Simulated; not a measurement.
# CrN (P-6m2): relaxation of cell and atoms with BLYP+D3(BJ)

Aim: the relaxation of cell and atoms of CrN with BLYP+D3(BJ).

Program: an electronic-structure code. These are calculated values, not measurements. Logs are shortened: lines on timing, memory, paths and dates and some standing lists are left out, and cuts for length are marked.

### 1 Starting point

The structure is hexagonal, space group P-6m2 (No. 187). Conventional cell: a = 2.896 Å, b = 2.896 Å, c = 2.827 Å, α = 90.00°, β = 90.00°, γ = 120.00°. Cr (site symmetry -6m2) is surrounded by 6 N at 2.19 Å. Around N (site symmetry -6m2) lie 6 Cr at 2.19 Å.

The cell comes from a database or a generator and needn't be the stable form of this composition.

### 2 Relaxation of cell and atoms, BLYP+D3(BJ), collinear spin, ferromagnetic start

The input, input.yaml:

```yaml
crystal:
  lattice:
    - [2.89624747, 0.0, 0.0]
    - [-1.44812373, 2.50822388, 0.0]
    - [0.0, 0.0, 2.82659404]
  atoms:
    - { symbol: Cr, position: [0.0, 0.0, 0.0], spin: 3.0 }
    - { symbol: "N", position: [0.6666666667, 0.3333333333, 0.5] }
hamiltonian:
  xc: blyp
  pseudopotentials: { kind: paw }
  dispersion: d3bj
magnetization:
  spin_polarized: true
kpoints:
  mp_grid: { grid: [11, 11, 9] }
scf:
  occupations: { method: fermi_dirac, width: 0.05 }
output:
  forces: true
  stress: true
  eigenvalues: true
relax:
  f_tol: 0.01
  max_steps: 40
  cell: { stress_tol: 0.05 }
```

Potentials or basis: built-in PAW.

The run is started by

```
> dft run input.yaml --threads 2 --pin off --max-ram 5632MiB --backend cpu --events-out ev --progress --plain --runs-dir out
```

Output:

```text
Warning: RAYON_NUM_THREADS=2 ignored (pool sized by the plan → 2); use --threads N
Engine: dft, x86_64-unknown-linux-gnu
Pseudopotentials: kind: paw
Pseudopotential: Cr, paw, valence charge 14, recommended cutoff 420 eV (normal), Cr.paw
Pseudopotential: N, paw, valence charge 5, recommended cutoff 420 eV (normal), N.paw
Functional definition: BLYP
  parameter beta = 0.0042
  parameter a = 0.04918
  parameter b = 0.132
  parameter c = 0.2533
  parameter d = 0.349
  exchange = b88_x(beta = beta)
  correlation = lyp_c(a = a, b = b, c = c, d = d)
Crystal: 2 atoms, lattice volume = 20.534 Å³
Basis set: ecut = 420 eV, 405 PW (Γ), exchange–correlation on 40×40×40 points (8 copies of the dense FFT grid, shifted against one another)
Bands: 15, of which v1, the nominal top of the filled ones, is band 10 counted from 1 (9 counted from 0)
Symmetry: 12 space group operations
Space group: P-6m2 (ITA 187), of the structure as read, at distance tolerance 2.7e-5 Å
Magnetic group: BNS 187.209 (UNI 1439), of the structure as read, at distance tolerance 2.7e-5 Å
k-points: 80 of 1089 (time reversal used)
Non-local potential: Cr, projectors of the file, l = 0: 3, l = 1: 2, l = 2: 3, l = 3: 1
Non-local potential: N, projectors of the file, l = 0: 2, l = 1: 2, l = 2: 1
PAW form: soft (Blöchl's): semilocal exchange-correlation on the pseudo side does not see the compensation charge
PAW frozen core: Cr, regenerated for the run's functional, and the local potential with it (the file was generated under x = pbe(κ = 0.804, μ = 0.2195149727645171), c = pbe(β = 0.06672455060314922))
PAW frozen core: N, regenerated for the run's functional, and the local potential with it (the file was generated under x = pbe(κ = 0.804, μ = 0.2195149727645171), c = pbe(β = 0.06672455060314922))
PAW one-centre angular grid: Cr, 590 points (default); XC on 64 Gauss nodes
PAW one-centre angular grid: N, 110 points (default); XC on 64 Gauss nodes
Initial density: superposition of atomic densities (chi_scale 0.1, normalization cell, long waves kept (reshape's long-wave potential 0.00 eV rms))
Starting moments: Σ|m| = 3 μB on 1 of 2 sites
Initial wavefunctions: pseudopotential atomic-orbital guess
Functional: x = b88, c = lyp
SCF iter   1: F=—  HF=-3771.534488 eV  |F-HF|=—  |Δ(HF+E_count)|=         —  Δρ=6.25e-2 (↑6.25e-2 ↓5.83e-2)  dr2=3.00e0  dr2_m=1.21e-1  M=2.266 μB ∫|m|=2.553 μB  β_m=0.30  ethr=3.10e-3  ⟨swp⟩=3.2  Hψ=9820  notcnv=0
Mixer restart at iter 1: flushing history
preconditioner: auto → none  [metal: Δε(μ)=0.012 eV  Ē_g=10.600 eV  σ=0.050 eV  W_gap=0.06  n_scr=8 (ndim 8)  ℏωp=27.2 eV  f_vac=0.000  D(μ)=3.50/eV (n_scr^D=70)  sad-step TF]
SCF iter   2: F=—  HF=-3771.290315 eV  |F-HF|=—  |Δ(HF+E_count)|=   2.44e-1  Δρ=3.31e-2 (↑3.31e-2 ↓3.20e-2)  dr2=6.71e-1  dr2_m=7.21e-2  M=2.178 μB ∫|m|=2.552 μB  β_m=0.43  ethr=3.10e-3  ⟨swp⟩=2.2  Hψ=4629  notcnv=0  defer=125
SCF iter   3: F=—  HF=-3771.222592 eV  |F-HF|=—  |Δ(HF+E_count)|=   6.77e-2  Δρ=1.86e-2 (↑1.86e-2 ↓1.47e-2)  dr2=3.01e-2  dr2_m=3.70e-2  M=1.970 μB ∫|m|=2.460 μB  β_m=0.65  ethr=3.10e-3  ⟨swp⟩=2.0  Hψ=3782  notcnv=0  defer=126
SCF iter   4: F=—  HF=-3771.862258 eV  |F-HF|=—  |Δ(HF+E_count)|=         —  Δρ=9.67e-2 (↑9.67e-2 ↓8.18e-2)  dr2=6.73e-2  dr2_m=1.49e0  M=0.791 μB ∫|m|=1.102 μB  β_m=1.00  ethr=1.59e-4  ⟨swp⟩=2.0  Hψ=4307  notcnv=0  defer=126
Mixer restart at iter 4: flushing history
SCF iter   5: F=—  HF=-3771.575400 eV  |F-HF|=—  |Δ(HF+E_count)|=   2.87e-1  Δρ=2.21e-2 (↑2.21e-2 ↓1.32e-2)  dr2=2.09e-1  dr2_m=4.46e-3  M=0.836 μB ∫|m|=1.160 μB  β_m=0.65  ethr=2.63e-4  ⟨swp⟩=2.9  Hψ=5159  notcnv=0  defer=126
SCF iter   6: F=—  HF=-3771.589272 eV  |F-HF|=—  |Δ(HF+E_count)|=   1.39e-2  Δρ=3.46e-2 (↑3.46e-2 ↓9.60e-3)  dr2=3.44e-1  dr2_m=3.39e-2  M=0.714 μB ∫|m|=0.941 μB  β_m=0.36  ethr=2.63e-4  ⟨swp⟩=3.0  Hψ=6586  notcnv=0  defer=1
SCF iter   7: F=—  HF=-3771.526584 eV  |F-HF|=—  |Δ(HF+E_count)|=   6.27e-2  Δρ=1.11e-2 (↑1.11e-2 ↓1.73e-3)  dr2=2.04e-2  dr2_m=6.79e-3  M=0.753 μB ∫|m|=1.012 μB  β_m=0.74  ethr=2.63e-4  ⟨swp⟩=2.0  Hψ=5897  notcnv=0
SCF iter   8: F=—  HF=-3771.522507 eV  |F-HF|=—  |Δ(HF+E_count)|=   4.08e-3  Δρ=2.20e-3 (↑2.20e-3 ↓1.24e-3)  dr2=7.41e-4  dr2_m=4.22e-4  M=0.753 μB ∫|m|=1.012 μB  β_m=0.78  ethr=1.08e-4  ⟨swp⟩=2.5  Hψ=4249  notcnv=0
SCF iter   9: F=—  HF=-3771.522411 eV  |F-HF|=—  |Δ(HF+E_count)|=   9.66e-5  Δρ=1.79e-4 (↑1.79e-4 ↓1.58e-4)  dr2=8.26e-6  dr2_m=3.02e-6  M=0.740 μB ∫|m|=0.992 μB  β_m=0.76  ethr=3.90e-6  ⟨swp⟩=2.0  Hψ=3115  notcnv=0
SCF iter  10: F=—  HF=-3771.522365 eV  |F-HF|=—  |Δ(HF+E_count)|=   4.60e-5  Δρ=5.66e-5 (↑5.25e-5 ↓5.66e-5)  dr2=1.89e-7  dr2_m=5.22e-7  M=0.740 μB ∫|m|=0.992 μB  β_m=0.88  ethr=4.35e-8  ⟨swp⟩=2.0  Hψ=3236  notcnv=0
SCF iter  11: F=—  HF=-3771.522365 eV  |F-HF|=—  |Δ(HF+E_count)|=   7.81e-7  Δρ=1.96e-5 (↑1.96e-5 ↓1.78e-5)  dr2=5.40e-9  dr2_m=6.38e-8  M=0.740 μB ∫|m|=0.992 μB  β_m=0.94  ethr=9.93e-10  ⟨swp⟩=2.0  Hψ=3966  notcnv=0
[... 123 lines left out ...]
iter 1 solved again at ethr=8.82e-10 eV; its pass at ethr=3.10e-3 eV (dr2=1.68e-7 eV) is discarded
SCF iter   1: F=—  HF=-3772.422428 eV  |F-HF|=—  |Δ(HF+E_count)|=         —  Δρ=6.96e-6 (↑6.62e-6 ↓6.96e-6)  dr2=6.53e-9  dr2_m=3.80e-11  M=-0.000 μB ∫|m|=0.000 μB  β_m=0.65  ethr=8.82e-10  ⟨swp⟩=4.2  Hψ=18347  notcnv=0
preconditioner: auto → none  [metal: Δε(μ)=0.026 eV  Ē_g=12.123 eV  σ=0.050 eV  W_gap=0.13  n_scr=0 (ndim 8)  ℏωp=30.8 eV  f_vac=0.000  D(μ)=1.29/eV (n_scr^D=20)]
SCF iter   2: F=—  HF=-3772.422428 eV  |F-HF|=—  |Δ(HF+E_count)|=   8.26e-9  Δρ=3.28e-6 (↑3.28e-6 ↓2.78e-6)  dr2=2.28e-9  dr2_m=2.41e-11  M=-0.000 μB ∫|m|=0.000 μB  β_m=0.43  ethr=3.44e-11  ⟨swp⟩=2.0  Hψ=3760  notcnv=0
SCF iter   3: F=—  HF=-3772.422428 eV  |F-HF|=—  |Δ(HF+E_count)|=  1.05e-11  Δρ=1.88e-6 (↑1.75e-6 ↓1.88e-6)  dr2=3.53e-10  dr2_m=2.16e-11  M=-0.000 μB ∫|m|=0.000 μB  β_m=0.49  ethr=1.20e-11  ⟨swp⟩=2.0  Hψ=3667  notcnv=0
SCF iter   4: F=—  HF=-3772.422428 eV  |F-HF|=—  |Δ(HF+E_count)|=  9.00e-10  Δρ=6.84e-7 (↑6.47e-7 ↓6.84e-7)  dr2=2.92e-11  dr2_m=1.20e-11  M=-0.000 μB ∫|m|=0.000 μB  β_m=0.52  ethr=1.86e-12  ⟨swp⟩=2.3  Hψ=3186  notcnv=0
SCF iter   5: F=—  HF=-3772.422428 eV  |F-HF|=—  |Δ(HF+E_count)|=  1.25e-10  Δρ=2.62e-7 (↑2.62e-7 ↓2.03e-7)  dr2=1.83e-12  dr2_m=6.39e-12  M=-0.000 μB ∫|m|=0.000 μB  β_m=0.76  ethr=1.00e-12  ⟨swp⟩=1.5  Hψ=2831  notcnv=0
SCF iter   6: F=-3772.422428 eV  HF=-3772.422428 eV  |F-HF|=2.73e-12  |Δ(HF+E_count)|=  8.19e-12  Δρ=7.63e-8 (↑4.58e-8 ↓7.63e-8)  dr2=2.36e-12  dr2_m=3.80e-14  M=-0.000 μB ∫|m|=0.000 μB  ethr=1.00e-12  ⟨swp⟩=3.3  Hψ=8112  notcnv=0
the starting moments were not kept: the SCF closed with an absolute magnetisation of 8.2e-7 μB, where they sum to 3 μB in size (1 site). That is at most 0.1 of that sum. Measured as dr2_m measures the in/out step, that magnetisation stands 5.8e-13 eV from none, at or under the dr2_threshold of 2.0e-11 eV: it is no larger than a step whose dr2_m would equal this threshold.
SCF 8 converged in 6 iterations: F = -3772.422428 eV  dr2 = 2.36e-12
relax step   8: F+E_penalty+E_count = -3772.42242762 eV  Δ(F+E_penalty+E_count) = +1.401e-4 eV  max|allowed force component| = 1.180e-16 eV/Å  Δτ_max = 0.0000 Å  P = +0.006 GPa  Ω = 16.016 Å³  stress off target by 8.79e-3 GPa  SCF on the basis re-selected at this cell (its energy is not comparable with the rows above)  (6 SCF iters)
basis re-selected at this cell: Δ(F+E_penalty+E_count) = +1.401e-4 eV, ΔP = -0.008 GPa vs the last step (what re-selecting the basis moved, of the pressure what is left beyond the Pulay correction that the steps carried, after the strain that the cell walked since its last selection, with what the two solves' SCF thresholds leave and, on support functions, any second-order correction that the steps lacked; it is no measure of the basis error at this ecutwfc). This SCF's stress stands 8.79e-3 GPa from its target on what of the cell is left free (relax.cell.stress_tol is 5.00e-2 GPa) and its largest allowed force component is 1.18e-16 eV/Å (relax.f_tol is 1.00e-2 eV/Å): within both
SCF converged after 6 iterations
Magnetization: -0.0000 μB (9.5000 up, 9.5000 down)
Absolute magnetization: 0.0000 μB (∫|ρ↑−ρ↓|, with the PAW one-centre terms)
Spin contamination: 0.0000 ħ² per cell (⟨S²⟩ above its minimum at these occupations)
Per-site moments (μB) at R_I (Å): [(-6.033471017386098e-7, 0.830859664362535), (1.2535914975659012e-7, 0.830859664362535)]
Free energy (F): -3772.422428 eV
Harris-Foulkes:  -3772.422428 eV  (|F-HF|=2.73e-12)
Internal energy: -3772.411741 eV  (E = F + TS)
E sigma→0 (E₀):  -3772.417084 eV
Entropy (-TS):   -0.010687 eV (-5.343 meV/atom)
Fermi energy:    19.984963 eV
--- Per-component energies (eV) ---
  E_band       = -102.170379
  E_kinetic    = 477.891262
  E_local      = -1312.574637  (includes V_loc(G=0)·N_el)
  E_nonlocal   = 125.146169
  E_hartree    = 558.693378
  E_xc         = -198.263766
  E_vxc        = -252.236519  (∫ρ·V_xc dr)
  E_paw        = -1333.525786  (= ΣΔE_a)
  E_vpaw       = -257.783919  (= ΣTr[D̂ρ^β])
  E_aug_tail   = 0.000459  (compensation charges beyond the density's cutoff)
  E_ewald      = -2088.238031
  E_disp       = -1.557923  (pairwise vdW)
  E_core_change = 0.017134  (= ΣΔE_core)
  E_smearing   = -0.010687  (= −TS)
  E_closure    = 0.000000  (closes the sum)
  Σ components = -3772.422428   (vs F -3772.422428, Δ=0.00e0)
--- Forces (eV/Å), atoms counted from 1 ---
  atom   1  Cr    -0.00000000    -0.00000000     0.00000000
  atom   2  N     -0.00000000     0.00000000     0.00000000
  max |Σ_I F_I| component: 2.08e-16 eV/Å
--- Stress (GPa, compression-positive) ---
        0.008785      -0.000000       0.000000
        0.000000       0.008785       0.000000
        0.000000       0.000000       0.001400
  P = ⅓ Tr σ = 0.0063 GPa (0.063 kbar)
--- Band table (eV; the first three rows and the last of 160) ---
  k-point 0 ↑: bands = ["-52.5897", "-23.9911", "-23.7127", "-23.7127", "1.4521", "15.4276", "15.4276", "16.0036", "17.4077", "20.2637", "20.2637", "22.2604", "22.2604", "26.1758", "35.8776"]
  k-point 1 ↑: bands = ["-52.5829", "-24.0498", "-23.7076", "-23.7076", "1.6686", "15.1749", "15.5322", "15.5322", "17.9205", "19.8790", "19.8790", "22.3954", "22.3954", "26.5364", "36.1806"]
  k-point 2 ↑: bands = ["-52.5657", "-24.1966", "-23.6945", "-23.6945", "2.2667", "13.5803", "15.8025", "15.8025", "18.8418", "19.1882", "19.1882", "22.4246", "22.4246", "27.4278", "36.0327"]
  k-point 79 ↓: bands = ["-52.4517", "-24.3339", "-24.0343", "-23.9378", "4.5824", "11.7879", "12.7345", "15.1649", "18.4940", "20.9108", "21.5964", "22.6051", "24.0922", "28.5922", "32.5291"]
--- Relaxed structure (6 steps of the walk, 6 accepted, 2 SCFs on fresh bases) ---
  F+E_penalty+E_count = -3772.42242762 eV   max|allowed force component| = 1.180e-16 eV/Å   (the final SCF, on the basis selected at the relaxed cell)
  cell:  # Å, volume = 16.0160 Å³
    - [2.672357512224113, -2.663595510634984e-9, 0.0]
    - [-1.3361787538053151, 2.3143294949120636, 0.0]
    - [0.0, 0.0, 2.5896135251564543]
  atoms:
    - { symbol: Cr, position: [-3.700743415524894e-17, -1.6124768280106324e-33, 0.0] }
    - { symbol: N, position: [0.6666666666666666, 0.3333333333333333, 0.5] }
```

Wall time 42 s (2 threads of Intel Xeon at 2.70GHz, shared host); peak memory 0.41 GiB.

Results:

- Free energy: -3772.4224 eV
- Relaxed volume: 8.01 Å³/atom
- Relaxed cell: a = 2.672 Å, b = 2.672 Å, c = 2.590 Å, α = 90.00°, β = 90.00°, γ = 120.00°
- Space group after relaxing (to 0.05 Å): P-6m2 (No. 187)
- Energy gained by relaxing: 450.0 meV/atom
- Ionic steps: 8
- Pressure after relaxing: 0.0 GPa
- Band gap on the k mesh: none (metal or under the smearing width)
- Net moment: 0.00 μB per cell
- Absolute moment: 0.00 μB per cell

Step by step:
```csv
step,energy change (eV),largest force (eV/Å),volume (Å³)
1,0.0000,0.0000,20.53
2,-0.6557,0.0000,18.15
3,-0.8978,0.0000,15.64
4,-0.9064,0.0000,16.13
5,-0.9073,0.0000,16.04
6,-0.9000,0.0000,16.04
7,-0.9002,0.0000,16.02
8,-0.9001,0.0000,16.02
```

Final structure:
```yaml
crystal:
  lattice:
    - [2.67236, 0.00000, 0.00000]
    - [-1.33618, 2.31433, 0.00000]
    - [0.00000, 0.00000, 2.58961]
  atoms:
    - { symbol: Cr, position: [0.00000, 0.00000, 0.00000] }
    - { symbol: N, position: [0.66667, 0.33333, 0.50000] }
```

Levels at points of the mesh, in eV from the Fermi level:
Spin up:
```tsv
k point	band 7	band 8	band 9	band 10	band 11	band 12	band 13	band 14
(0.00, 0.00, 0.00)	-4.56	-3.98	-2.58	0.28	0.28	2.28	2.28	6.19
```
Spin down:
| k point | band 6 | band 7 | band 8 | band 9 | band 10 | band 11 | band 12 | band 13 | band 14 | band 15 |
| --- | --- | --- | --- | --- | --- | --- | --- | --- | --- | --- |
| (0.00, 0.00, 0.00) | -4.56 | -4.56 | -3.98 | -2.58 | 0.28 | 0.28 | 2.28 | 2.28 | 6.19 | 15.89 |

Caveat: the volume moved by over 15 %; the starting moments collapsed, and a magnetic state may lie lower; the plane-wave basis is chosen anew once the cell has moved, so the energies of steps on either side of that aren't comparable; the pressure holds a Pulay correction of +0.8 GPa for the finite cutoff; pairwise dispersion overbinds metals, which lowers pressure and volume; the PAW data sets come from PBE, with cores solved anew for the run's functional, which leaves a small shift of forces and pressure; the starting moments weren't kept. With open d or f shells a metallic result of BLYP can be an artefact of self-interaction; +U or a hybrid may open a gap.
